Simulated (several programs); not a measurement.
# PdOTe (Janus 1T monolayer) from semi-empirical methods to plane-wave DFT

A free-standing Janus 1T monolayer of PdOTe, relaxed with r2SCAN in the unnamed code, was computed with several methods. In-plane lattice: a = 3.583 Å, b = 3.583 Å, γ = 120.0°; thickness between the outer nuclei 2.30 Å. Around Pd lie 3 O at 2.23 Å and 3 Te at 2.53 Å; around O lie 3 Pd at 2.23 Å; around Te lie 3 Pd at 2.53 Å. Computed, not measured; no magnetism was allowed, and whether the structure is a known phase isn't checked.

```
Pd O Te
1.0
     3.58300    0.00000    0.00000
    -1.79150    3.10297    0.00000
     0.00000    0.00000   29.60273
Pd O Te
1 1 1
Direct
  0.00000 0.00000 0.31095
  0.33333 0.66667 0.33939
  0.66667 0.33333 0.26174
```
Two periodic directions, a and b.

Gaps and times are for a single point on this cell. Times are rough, from shared hosts (Arm Neoverse N1; Arm Neoverse V1). Each method has its own mesh and cell size. PM6 (MOPAC), PM7 (MOPAC), GFN1-xTB (tblite), GFN2-xTB (tblite) treat a cluster of cells at its zone centre, which samples few k points: where these miss a band edge, the gap comes out too large for that reason alone. Gaps from k meshes are read at a limited set of points (mesh, symmetry points, PBE's band edges), so each method's own least gap may be somewhat smaller. xTB and the PM methods were fitted mostly to molecules, and can miss a solid's gap by electronvolts. Minimal bases can be far off for gaps. Times of the plane-wave rungs are withheld (a dash), since they come from other jobs, hosts and meshes; the meshes of hybrids and Hartree-Fock don't converge their gaps to the digits shown. d marks a direct gap, i an indirect one (no mark: not told apart).

```
                          method              kind      gap (eV)  atoms computed  processor time
                     PM6 (MOPAC)    semi-empirical          3.14         cluster               –
               GFN1-xTB (tblite)     tight binding          0.29         cluster               –
               GFN2-xTB (tblite)     tight binding          0.19         cluster               –
                     PM7 (MOPAC)    semi-empirical          4.82         cluster               –
light PBE (260 eV, its own mesh)  light plane-wave  overlap 0.13               3           6.1 s
                             PBE         semilocal  overlap 0.12               3               –
          PBE/single zeta (GPAW)       small basis  overlap 0.07               3               –
                             LDA         semilocal  overlap 0.13               3               –
                          r2SCAN         semilocal  overlap 0.04               3               –
                         PBE+SOC         semilocal  overlap 0.24               3               –
                            PBE0            hybrid        1.08 i               3               –
                           HSE06            hybrid        0.43 i               3               –
```

Against HSE06 (0.43 eV) and with closed or daggered gaps left aside, the nearest gap at the points sampled is that of GFN1-xTB (tblite) (-0.14 eV) and the farthest that of PM7 (MOPAC) (+4.39 eV). HSE06 is only a yardstick of convenience, and nearness to it can be luck.

With PBE and r2SCAN the bands overlap or touch, or nearly. Semilocal functionals can close a real gap, so this doesn't show a metal; small gaps of other methods may in turn close between the points read or with spin-orbit coupling, and the solid may be a semimetal.

Only the rows marked +SOC include spin-orbit coupling.
